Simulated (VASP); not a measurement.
# PbTe: A learned difference between two levels of theory, by structures for the difference

PbTe, Pm-3m (no. 221), 16 atoms in the cell. PBE, delta-learned machine-learned force field; PAW potentials Pb, Te (PBE set).

| Structures for the difference | Force error with the learned difference (meV/Å) | Force error of the base level alone (meV/Å) | Time for a frame with the difference (s) | Time for a frame at the target level (s) |
|---|---|---|---|---|
| 8 | 14.0 | 63.6 | 3.6 | 14.9 |
| 30 | 12.4 | 63.6 | 3.5 | 14.1 |

Limits: this is another structure than the stable one of the compound.

## Input of the first row

INCAR.step1:
```
SYSTEM = TePb
ALGO     = Normal         ! electronic algorithm
EDIFF    = 1E-6           ! SCF threshold, eV
ENCUT    = 230            ! plane-wave cutoff, eV
GGA      = PE             ! functional
IBRION   = 11             ! ionic algorithm
ISIF     = 2              ! what is computed and relaxed
ISMEAR   = 0              ! smearing method
ISYM     = 0            
KPAR     = 4            
LASPH    = .TRUE.         ! aspherical terms in the spheres
LCHARG   = .FALSE.        ! write CHGCAR
LREAL    = Auto         
LWAVE    = .FALSE.        ! write WAVECAR
NCORE    = 2            
NELM     = 80             ! most SCF steps
NELMIN   = 4            
NSW      = 8              ! ionic steps
PREC     = Normal         ! precision mode
SIGMA    = 0.05           ! smearing width, eV
```

INCAR.step2, as INCAR.step1 but for:
```
- GGA = PE
+ LMIXTAU = .TRUE.
+ METAGGA = R2SCAN
```

INCAR.step3:
```
SYSTEM = TePb
LCHARG   = .FALSE.        ! write CHGCAR
LWAVE    = .FALSE.        ! write WAVECAR
ML_CTIFOR= 0.002        
ML_ICRITERIA= 0            
ML_LMLFF = .TRUE.       
ML_MODE  = select        
```

INCAR.step4:
```
SYSTEM = TePb
LCHARG   = .FALSE.        ! write CHGCAR
LWAVE    = .FALSE.        ! write WAVECAR
ML_LMLFF = .TRUE.       
ML_MODE  = refit         
```

INCAR.step7:
```
SYSTEM = TePb
ALGO     = Normal         ! electronic algorithm
EDIFF    = 1E-6           ! SCF threshold, eV
ENCUT    = 230            ! plane-wave cutoff, eV
GGA      = PE             ! functional
IBRION   = 11             ! ionic algorithm
ISIF     = 2              ! what is computed and relaxed
ISMEAR   = 0              ! smearing method
ISYM     = 0            
KPAR     = 4            
LASPH    = .TRUE.         ! aspherical terms in the spheres
LCHARG   = .FALSE.        ! write CHGCAR
LREAL    = Auto         
LWAVE    = .FALSE.        ! write WAVECAR
ML_LMLFF = .TRUE.       
ML_MODE  = delta        
ML_OUTPUT_MODE= 1            
NCORE    = 2            
NELM     = 80             ! most SCF steps
NELMIN   = 4            
NSW      = 8              ! ionic steps
PREC     = Normal         ! precision mode
SIGMA    = 0.05           ! smearing width, eV
```

KPOINTS.step1:
```
k-points
0
Monkhorst-Pack
  2 2 2
```

KPOINTS.step3:
```
k-points
0
Gamma
  1 1 1
```

POSCAR.fr.step1:
```
  0.022213403117    0.998322405190    0.990406461473
  0.009872985983    0.043958216227    0.479342696614
  0.987588179234    0.521794108828    0.968361954168
  0.027757138539    0.516833072197    0.520157570154
  0.524851971869    0.964113964681    0.966625847276
  0.520150486020    0.968566155821    0.518638314917
  0.495657784914    0.441772681803    0.989862775223
  0.495652050010    0.488013021307    0.483701668656
  0.221265802435    0.286254651306    0.214845252914
  0.298369325058    0.213247991503    0.706683995881
  0.229156941480    0.798256204855    0.285264284603
  0.273603856792    0.707253150613    0.762885444092
  0.688250579606    0.217308087057    0.276838819056
  0.785778260521    0.266610507827    0.763476454604
  0.724661329877    0.695336965840    0.219657562060
  0.788535406964    0.792970975248    0.714334268404

  0.025385456803    0.011440587964    0.964821661353
  0.000417751903    0.015635151821    0.475296809652
  0.982161424210    0.527217272659    0.007134786161
  0.041983467982    0.541831087864    0.525432137923
  0.503400921769    0.963429894025    0.031565680644
  0.483681066218    0.963477372574    0.484989925876
  0.552749621922    0.505734879200    0.025208322235
  0.538252883119    0.495734435396    0.534448085976
  0.170916999391    0.292366563143    0.250452123303
  0.265253514246    0.223774928315    0.711862716968
  0.229927668741    0.791671536420    0.250320601351
  0.246231627027    0.717924371544    0.782646275237
  0.675045771188    0.220441517184    0.262513578342
  0.782130896995    0.292447686183    0.755077560544
  0.738314495466    0.739926355258    0.243535903761
  0.738904199497    0.794351179042    0.767281485379

  0.943147332366    0.002541907590    0.005189373685
  0.970040282405    0.014801625987    0.523580151927
  0.995956426398    0.523038295767    0.020093240752
  0.961647984351    0.492076370975    0.519632376358
  0.422750407017    0.934110603591    0.982774564116
  0.464953283858    0.976720877670    0.506050860853
  0.467804118954    0.469220711983    0.010301397542
  0.435389592801    0.509105620013    0.490125050500
  0.178718795212    0.279046532113    0.262089806328
  0.241121156326    0.222137741936    0.733467291149
  0.160667724050    0.791280603197    0.244842552611
  0.180934057161    0.737031987867    0.726869438518
  0.615567844081    0.175024053805    0.230775508995
  0.695997578927    0.323213728843    0.716186337051
  0.708065017426    0.696919540667    0.262136115101
  0.726783163652    0.779321613858    0.773176542715

  0.952081598865    0.072457123885    0.040718474680
  0.971478740282    0.018927066931    0.575314980448
  0.919914159140    0.519763336954    0.002628638309
  0.983419894516    0.532649409178    0.545329553589
  0.454194728330    0.985425671556    0.025512752913
  0.479408287065    0.960442002208    0.517238155698
  0.442408276546    0.515220561441    0.039077570662
  0.437830576176    0.452957440421    0.564743332147
  0.214802433802    0.337473426263    0.272084951942
  0.245171815353    0.217887498384    0.822896546431
  0.190527039983    0.842010992282    0.299771018755
  0.207211450567    0.735694318647    0.797297323856
  0.679432126049    0.173347584866    0.266786931036
  0.738255043532    0.303568182738    0.731938491513
  0.677414279041    0.660095778731    0.352646411630
  0.699601068483    0.794000902649    0.825873224645

  0.938709938400    0.955598683428    0.019908693229
  0.006019319163    0.001788118156    0.532959362991
  0.048543656995    0.509630745014    0.930823299354
  0.032658829194    0.408899229800    0.470540251480
  0.376240497349    0.890070939586    0.980322205787
  0.528709255346    0.975043568730    0.505082335656
  0.531223411053    0.410777289147    0.969113268456
  0.569168918976    0.529866570091    0.467528024058
  0.293616373858    0.237805716325    0.230523286099
  0.250213808301    0.195943387712    0.755035568532
  0.140211212133    0.741914588935    0.254752328877
  0.241033330119    0.693284054069    0.659470030011
  0.763326329441    0.208981856507    0.241531696314
  0.739960782573    0.190648817414    0.707316548488
  0.693328964668    0.748945712939    0.161313295612
  0.807545245515    0.711362733942    0.675523135989

  0.897221407120    0.985613335906    0.048714902252
  0.053134391697    0.969192277449    0.533262598220
  0.072206987804    0.501478492570    0.976527558719
  0.007395488182    0.416563359545    0.454171930302
  0.390128744598    0.982183013914    0.028479504675
  0.559116745146    0.016600273314    0.524532655682
  0.526321100982    0.492640553977    0.961177457455
  0.570343593501    0.472918364437    0.528162496111
  0.330699738316    0.312537775009    0.263810500972
  0.296588531509    0.209352281594    0.733302159843
  0.162892169308    0.735826714318    0.216148101617
  0.293560460927    0.726473837837    0.733825930320
  0.771461932485    0.316898881757    0.191884324750
  0.807236653199    0.221733941885    0.742535531183
  0.627588493585    0.786557517599    0.193281805050
  0.787904859426    0.728448266719    0.731639021389

  0.973031002809    0.043005159307    0.956854353977
  0.033457161127    0.922419034901    0.468614940237
  0.048144798533    0.485329996805    0.936423962206
  0.039112183345    0.480986763765    0.449761719450
  0.484464279620    0.023660195518    0.039288193447
  0.531557091220    0.072637163746    0.469334359038
  0.536332542415    0.517345801349    0.036302367858
  0.543542716836    0.513134297245    0.511325656783
  0.194495590192    0.218409192144    0.247878441868
  0.327818752002    0.285689514339    0.755692807996
  0.315206140118    0.749713373469    0.260929531500
  0.240642184247    0.810941323435    0.764116160876
  0.736764129047    0.236067047711    0.241366462403
  0.829721326203    0.283736668891    0.690007893420
  0.788774515266    0.707959093062    0.264340456653
  0.721612430538    0.774028398917    0.719515696877
```

POSCAR.fr.step2:
```
  0.022213403117    0.998322405190    0.990406461473
  0.009872985983    0.043958216227    0.479342696614
  0.987588179234    0.521794108828    0.968361954168
  0.027757138539    0.516833072197    0.520157570154
  0.524851971869    0.964113964681    0.966625847276
  0.520150486020    0.968566155821    0.518638314917
  0.495657784914    0.441772681803    0.989862775223
  0.495652050010    0.488013021307    0.483701668656
  0.221265802435    0.286254651306    0.214845252914
  0.298369325058    0.213247991503    0.706683995881
  0.229156941480    0.798256204855    0.285264284603
  0.273603856792    0.707253150613    0.762885444092
  0.688250579606    0.217308087057    0.276838819056
  0.785778260521    0.266610507827    0.763476454604
  0.724661329877    0.695336965840    0.219657562060
  0.788535406964    0.792970975248    0.714334268404

  0.025385456803    0.011440587964    0.964821661353
  0.000417751903    0.015635151821    0.475296809652
  0.982161424210    0.527217272659    0.007134786161
  0.041983467982    0.541831087864    0.525432137923
  0.503400921769    0.963429894025    0.031565680644
  0.483681066218    0.963477372574    0.484989925876
  0.552749621922    0.505734879200    0.025208322235
  0.538252883119    0.495734435396    0.534448085976
  0.170916999391    0.292366563143    0.250452123303
  0.265253514246    0.223774928315    0.711862716968
  0.229927668741    0.791671536420    0.250320601351
  0.246231627027    0.717924371544    0.782646275237
  0.675045771188    0.220441517184    0.262513578342
  0.782130896995    0.292447686183    0.755077560544
  0.738314495466    0.739926355258    0.243535903761
  0.738904199497    0.794351179042    0.767281485379

  0.943147332366    0.002541907590    0.005189373685
  0.970040282405    0.014801625987    0.523580151927
  0.995956426398    0.523038295767    0.020093240752
  0.961647984351    0.492076370975    0.519632376358
  0.422750407017    0.934110603591    0.982774564116
  0.464953283858    0.976720877670    0.506050860853
  0.467804118954    0.469220711983    0.010301397542
  0.435389592801    0.509105620013    0.490125050500
  0.178718795212    0.279046532113    0.262089806328
  0.241121156326    0.222137741936    0.733467291149
  0.160667724050    0.791280603197    0.244842552611
  0.180934057161    0.737031987867    0.726869438518
  0.615567844081    0.175024053805    0.230775508995
  0.695997578927    0.323213728843    0.716186337051
  0.708065017426    0.696919540667    0.262136115101
  0.726783163652    0.779321613858    0.773176542715

  0.952081598865    0.072457123885    0.040718474680
  0.971478740282    0.018927066931    0.575314980448
  0.919914159140    0.519763336954    0.002628638309
  0.983419894516    0.532649409178    0.545329553589
  0.454194728330    0.985425671556    0.025512752913
  0.479408287065    0.960442002208    0.517238155698
  0.442408276546    0.515220561441    0.039077570662
  0.437830576176    0.452957440421    0.564743332147
  0.214802433802    0.337473426263    0.272084951942
  0.245171815353    0.217887498384    0.822896546431
  0.190527039983    0.842010992282    0.299771018755
  0.207211450567    0.735694318647    0.797297323856
  0.679432126049    0.173347584866    0.266786931036
  0.738255043532    0.303568182738    0.731938491513
  0.677414279041    0.660095778731    0.352646411630
  0.699601068483    0.794000902649    0.825873224645

  0.938709938400    0.955598683428    0.019908693229
  0.006019319163    0.001788118156    0.532959362991
  0.048543656995    0.509630745014    0.930823299354
  0.032658829194    0.408899229800    0.470540251480
  0.376240497349    0.890070939586    0.980322205787
  0.528709255346    0.975043568730    0.505082335656
  0.531223411053    0.410777289147    0.969113268456
  0.569168918976    0.529866570091    0.467528024058
  0.293616373858    0.237805716325    0.230523286099
  0.250213808301    0.195943387712    0.755035568532
  0.140211212133    0.741914588935    0.254752328877
  0.241033330119    0.693284054069    0.659470030011
  0.763326329441    0.208981856507    0.241531696314
  0.739960782573    0.190648817414    0.707316548488
  0.693328964668    0.748945712939    0.161313295612
  0.807545245515    0.711362733942    0.675523135989

  0.897221407120    0.985613335906    0.048714902252
  0.053134391697    0.969192277449    0.533262598220
  0.072206987804    0.501478492570    0.976527558719
  0.007395488182    0.416563359545    0.454171930302
  0.390128744598    0.982183013914    0.028479504675
  0.559116745146    0.016600273314    0.524532655682
  0.526321100982    0.492640553977    0.961177457455
  0.570343593501    0.472918364437    0.528162496111
  0.330699738316    0.312537775009    0.263810500972
  0.296588531509    0.209352281594    0.733302159843
  0.162892169308    0.735826714318    0.216148101617
  0.293560460927    0.726473837837    0.733825930320
  0.771461932485    0.316898881757    0.191884324750
  0.807236653199    0.221733941885    0.742535531183
  0.627588493585    0.786557517599    0.193281805050
  0.787904859426    0.728448266719    0.731639021389

  0.973031002809    0.043005159307    0.956854353977
  0.033457161127    0.922419034901    0.468614940237
  0.048144798533    0.485329996805    0.936423962206
  0.039112183345    0.480986763765    0.449761719450
  0.484464279620    0.023660195518    0.039288193447
  0.531557091220    0.072637163746    0.469334359038
  0.536332542415    0.517345801349    0.036302367858
  0.543542716836    0.513134297245    0.511325656783
  0.194495590192    0.218409192144    0.247878441868
  0.327818752002    0.285689514339    0.755692807996
  0.315206140118    0.749713373469    0.260929531500
  0.240642184247    0.810941323435    0.764116160876
  0.736764129047    0.236067047711    0.241366462403
  0.829721326203    0.283736668891    0.690007893420
  0.788774515266    0.707959093062    0.264340456653
  0.721612430538    0.774028398917    0.719515696877
```

6 further input files aren't shown.

Commands (each step's output is kept before the next begins):
```
cat potpaw_PBE.64/Pb/POTCAR potpaw_PBE.64/Te/POTCAR > POTCAR
# POSCAR.fr: 7 further structures after the one in POSCAR, taken evenly from ML_AB
cp INCAR.step1 INCAR
cp KPOINTS.step1 KPOINTS
cp POSCAR.step1 POSCAR
mpirun -np 8 vasp_std < POSCAR.fr > vasp.out
# POSCAR.fr: 7 further structures after the one in POSCAR, taken evenly from ML_AB
cp INCAR.step2 INCAR
mpirun -np 8 vasp_std < POSCAR.fr > vasp.out
# ML_AB written from the two interactive runs: energies, forces and stresses of the target level less those of the base level
cp INCAR.step3 INCAR
cp KPOINTS.step3 KPOINTS
cp POSCAR.step3 POSCAR
mpirun -np 8 vasp_gam > vasp.out
cp ML_ABN ML_AB
cp INCAR.step4 INCAR
mpirun -np 8 vasp_gam > vasp.out
# POSCAR.test: 7 further structures after the one in POSCAR, taken evenly from XDATCAR of a force-field run
cp INCAR.step1 INCAR
cp KPOINTS.step1 KPOINTS
cp POSCAR.step5 POSCAR
mpirun -np 8 vasp_std < POSCAR.test > vasp.out
# POSCAR.test: 7 further structures after the one in POSCAR, taken evenly from XDATCAR of a force-field run
cp INCAR.step2 INCAR
mpirun -np 8 vasp_std < POSCAR.test > vasp.out
cp ML_FFN ML_FF
# POSCAR.test: 7 further structures after the one in POSCAR, taken evenly from XDATCAR of a force-field run
cp INCAR.step7 INCAR
mpirun -np 8 vasp_std < POSCAR.test > vasp.out
```

Changes of the last row against the first:
```
(steps 1 and 2)
- NSW = 8
+ NSW = 30
```

VASP 6.6.1 took 315 s on 8 cores (Intel Xeon Platinum 8488C (Sapphire Rapids)), a shared host.
